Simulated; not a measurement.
An input:

```yaml
crystal:
  lattice:
    - [3.1691276008, 0.0, 0.0]
    - [-1.5845638004, 2.7445450101, 0.0]
    - [0.0, 0.0, 10.3275461747]
  atoms:
    - { symbol: Zr, position: [1.0, 0.0, 0.0] }
    - { symbol: Zr, position: [0.0, 0.0, 0.5] }
    - { symbol: Zr, position: [0.3333333333, 0.6666666667, 0.25] }
    - { symbol: Zr, position: [0.6666666667, 0.3333333333, 0.75] }
hamiltonian:
  xc: pbesol
  pseudopotentials:
    kind: paw
    paw:
      Zr: "pseudopotentials/Zr.paw"
basis:
  ecutwfc: 420
  fft_grid_basis: typed
kpoints:
  mp_grid: { grid: [13, 13, 4], shift: [0, 0, 0] }
magnetization:
  spin_polarized: false
scf:
  occupations: { method: fermi_dirac, width: 0.1 }
  lower_state_search: "off"
output:
  stress: true
```

and its output:

```
Warning: the record states the generating functional pbe (its physics header spells it `PBE`), which answers neither for hamiltonian.xc's functional nor for the pbesol family's — results may be inconsistent (PPs are generated against a specific XC)
Engine: dft, x86_64-unknown-linux-gnu
Pseudopotentials: kind: paw
Pseudopotential: Zr, paw, valence charge 12, recommended cutoff 420 eV (normal) 
Functional definition: PBEsol
  exchange = pbesol_x
  correlation = pbesol_c
Crystal: 4 atoms, lattice volume = 89.827 Å³
Basis set: ecut = 420 eV, 1751 PW (Γ)
Bands: 29, of which v1, the nominal top of the filled ones, is band 24 counted from 1 (23 counted from 0)
Symmetry: 24 space group operations
Space group: P63/mmc (ITA 194), of the structure as read, at distance tolerance 4.5e-5 Å
k-points: 63 of 676
Non-local potential: Zr, projectors of the file, l = 0: 3, l = 1: 2, l = 2: 2, l = 3: 2
PAW form: soft (Blöchl's): semilocal exchange-correlation on the pseudo side does not see the compensation charge
PAW frozen core: Zr, regenerated for the run's functional, and the local potential with it (the file was generated under x = pbe(κ = 0.804, μ = 0.2195149727645171), c = pbe(β = 0.06672455060314922))
PAW one-centre angular grid: Zr, 590 points (default); XC on 64 Gauss nodes
Initial density: superposition of atomic densities (neutral atoms: chi_scale 0, normalization atom), corrected by the library's trained network
Initial wavefunctions: pseudopotential atomic-orbital guess
Functional: x = pbesol(κ = 0.804, μ = 0.12345679012345678), c = pbesol(β = 0.046)
SCF iter   1: F=—  HF=-16514.463750 eV  |F-HF|=—  |Δ(HF+E_count)|=         —  Δρ=3.85e-3  dr2=1.48e-2  ethr=1.77e-3  ⟨swp⟩=4.0  Hψ=6751  notcnv=0
SCF iter   2: F=—  HF=-16514.460389 eV  |F-HF|=—  |Δ(HF+E_count)|=   3.36e-3  Δρ=2.18e-3  dr2=3.21e-3  ethr=3.08e-5  ⟨swp⟩=1.2  Hψ=2433  notcnv=0
SCF iter   3: F=—  HF=-16514.459998 eV  |F-HF|=—  |Δ(HF+E_count)|=   3.91e-4  Δρ=6.71e-4  dr2=1.15e-3  ethr=6.70e-6  ⟨swp⟩=2.0  Hψ=2297  notcnv=0
SCF iter   4: F=—  HF=-16514.459871 eV  |F-HF|=—  |Δ(HF+E_count)|=   1.27e-4  Δρ=1.43e-4  dr2=1.72e-5  ethr=2.40e-6  ⟨swp⟩=2.0  Hψ=2051  notcnv=0
SCF iter   5: F=—  HF=-16514.459867 eV  |F-HF|=—  |Δ(HF+E_count)|=   3.96e-6  Δρ=2.94e-5  dr2=6.26e-7  ethr=3.58e-8  ⟨swp⟩=2.1  Hψ=3166  notcnv=0
SCF iter   6: F=-16514.459867 eV  HF=-16514.459867 eV  |F-HF|=7.44e-9  |Δ(HF+E_count)|=   1.23e-7  Δρ=6.51e-6  dr2=3.08e-8  ethr=2.08e-10  ⟨swp⟩=4.0  Hψ=6751  notcnv=0
SCF 1 converged in 6 iterations: F = -16514.459867 eV  dr2 = 3.08e-8
SCF converged after 6 iterations
Free energy (F): -16514.459867 eV
Harris-Foulkes:  -16514.459867 eV  (|F-HF|=7.44e-9)
Internal energy: -16514.256139 eV  (E = F + TS)
E sigma→0 (E₀):  -16514.358003 eV
Entropy (-TS):   -0.203728 eV (-50.932 meV/atom)
Fermi energy:    14.376730 eV
--- Per-component energies (eV) ---
  E_band       = -360.237426
  E_kinetic    = 1334.139617
  E_local      = -2445.353058  (includes V_loc(G=0)·N_el)
  E_nonlocal   = 329.725678
  E_hartree    = 755.198181
  E_xc         = -641.853324
  E_vxc        = -761.426080  (∫ρ·V_xc dr)
  E_paw        = -11601.306664  (= ΣΔE_a)
  E_vpaw       = -327.719744  (= ΣTr[D̂ρ^β])
  E_aug_tail   = 0.000095  (compensation charges beyond the density's cutoff)
  E_ewald      = -4245.469547
  E_core_change = 0.662882  (= ΣΔE_core)
  E_smearing   = -0.203728  (= −TS)
  E_closure    = 0.000000  (closes the sum)
  Σ components = -16514.459867   (vs F -16514.459867, Δ=0.00e0)
--- Stress (GPa, compression-positive) ---
        0.104951       0.000000      -0.000000
        0.000000       0.104951       0.000000
       -0.000000       0.000000      -0.028129
  P = ⅓ Tr σ = 0.0606 GPa (0.606 kbar)
```

The PBEsol equation of state behind this (4 atoms in its input) took 2 s on 2 threads of Intel Xeon 6975P-C (Granite Rapids). The host was shared with other jobs. The program was a development build.
